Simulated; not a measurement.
CrTe:

```
Cr Te
1.0
     3.55919    0.00000    0.00000
     0.00000    3.55919    0.00000
     0.00000    0.00000    3.55919
Cr Te
1 1
Direct
  0.00000 0.00000 0.00000
  0.50000 0.50000 0.50000
```

The cell comes from a database or a generator and needn't be the stable form of this composition.

Base run:

```yaml
Program: an electronic-structure code
Functional: LDA
Potentials_or_basis: built-in PAW
Cutoff: "420 eV (not typed: the program's choice for these potentials)"
k_mesh: 6 × 6 × 6
Occupations: fermi-dirac, width 0.05 eV
Spin: collinear spin, ferromagnetic start
Starting_moments: "[3.0, 0.0] μB"
Hubbard_terms: Cr d U = 3 eV
```

Its results: band gap on the k mesh none (metal or under the smearing width); pressure -2.4 GPa; net moment 4.12 μB per cell; site moments Cr +4.15; Te -0.30 μB.

Question: The run is repeated on the same cell with these changes: hubbard terms from Cr d U = 3 eV to Cr d U = 5 eV. What comes out?

Answer: Band gap on the k mesh none (metal or under the smearing width); pressure 0.2 GPa; net moment 4.23 μB per cell; site moments Cr +4.28; Te -0.33 μB.

Caveats: the magnetic or orbital state may not be the lowest; a cell with one magnetic atom can't hold antiferromagnetic order, which such compounds often take; the PAW data sets come from PBE, with cores solved anew for the run's functional, which leaves a small shift of forces and pressure; the U is typed as a test and isn't derived for this compound; the density of states is complete only up to the lowest level of the last band computed.

Run times: of two timed runs behind this (inputs of 2 atoms), the shorter took 2.5 s of wall time and the longer 2.6 s, on 2 threads of Arm Neoverse V2. Launch command: `dft run input.yaml --threads 2 --pin off --max-ram 5632MiB --backend cpu --events-out ev --progress --plain --runs-dir out`. The hosts were shared, and the program was a development build.
